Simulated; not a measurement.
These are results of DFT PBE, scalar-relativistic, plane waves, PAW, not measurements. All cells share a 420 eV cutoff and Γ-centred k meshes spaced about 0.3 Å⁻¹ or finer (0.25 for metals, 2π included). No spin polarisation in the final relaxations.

All energies are static (0 K, no zero-point motion). All come from trial cells, and lower structures may exist.

Task: Which of these relaxed structures of Mg3Se4 is the lowest in energy?
A.

```cif
data_structure
_symmetry_space_group_name_H-M 'Cmmm'
_symmetry_Int_Tables_number 65
_cell_length_a 8.7712
_cell_length_b 11.0474
_cell_length_c 3.2644
_cell_angle_alpha 90.000
_cell_angle_beta 90.000
_cell_angle_gamma 90.000
_cell_volume 316.32
loop_
_atom_site_label
_atom_site_type_symbol
_atom_site_symmetry_multiplicity
_atom_site_Wyckoff_symbol
_atom_site_fract_x
_atom_site_fract_y
_atom_site_fract_z
_atom_site_occupancy
Mg1 Mg 4 f 0.25000 0.75000 0.50000 1
Mg2 Mg 2 a 0.00000 0.00000 0.00000 1
Se1 Se 4 h 0.24738 0.00000 0.50000 1
Se2 Se 4 i 0.50000 0.74648 0.00000 1
```

B.

```cif
data_structure
_symmetry_space_group_name_H-M 'P-3m1'
_symmetry_Int_Tables_number 164
_cell_length_a 4.0362
_cell_length_b 4.0362
_cell_length_c 11.2610
_cell_angle_alpha 90.000
_cell_angle_beta 90.000
_cell_angle_gamma 120.000
_cell_volume 158.87
loop_
_atom_site_label
_atom_site_type_symbol
_atom_site_symmetry_multiplicity
_atom_site_Wyckoff_symbol
_atom_site_fract_x
_atom_site_fract_y
_atom_site_fract_z
_atom_site_occupancy
Mg1 Mg 1 a 0.00000 0.00000 0.00000 1
Mg2 Mg 2 d 0.66667 0.33333 0.71830 1
Se1 Se 2 d 0.33333 0.66667 0.86196 1
Se2 Se 2 c 0.00000 0.00000 0.39353 1
```

C.

```cif
data_structure
_symmetry_space_group_name_H-M 'C2/m'
_symmetry_Int_Tables_number 12
_cell_length_a 15.0271
_cell_length_b 3.2257
_cell_length_c 7.2154
_cell_angle_alpha 90.000
_cell_angle_beta 116.083
_cell_angle_gamma 90.000
_cell_volume 314.13
loop_
_atom_site_label
_atom_site_type_symbol
_atom_site_symmetry_multiplicity
_atom_site_Wyckoff_symbol
_atom_site_fract_x
_atom_site_fract_y
_atom_site_fract_z
_atom_site_occupancy
Mg1 Mg 2 a 0.00000 0.00000 0.00000 1
Mg2 Mg 4 i 0.24501 0.50000 0.71992 1
Se1 Se 4 i 0.13631 0.50000 0.96114 1
Se2 Se 4 i 0.38428 0.50000 0.57372 1
```

Result: B. It has space group P-3m1 (No. 164); the next, C, with space group C2/m (No. 12), lies 140 meV/atom higher. Counting Se atoms around Mg (those within 1.25 times the shortest such distance or 1.15 times the sum of covalent radii, 1.27 where that leaves under three), the lowest and the next both have Mg 6. The lowest holds Se–Se pairs (shortest 2.40 Å); in the next the shortest Se–Se distance is 3.23 Å.

With atoms moved at random, P-3m1 came back. Without a clear test, and held by symmetry: C2/m and Cmmm. Some candidate types were left out of the draw beforehand, so a known form may be missing.

Run times: 6 of the runs behind this (PBE cell relaxation; inputs of 7 atoms) took 22 s to 10 min of wall time each (median 2.3 min), on one thread of Arm Neoverse V2. Launch command: `dft run input.yaml --threads 1 --pin off --max-ram 2560MiB --backend cpu --events-out ev --progress --plain --runs-dir out`. The hosts were shared with other jobs. The program was a development build.
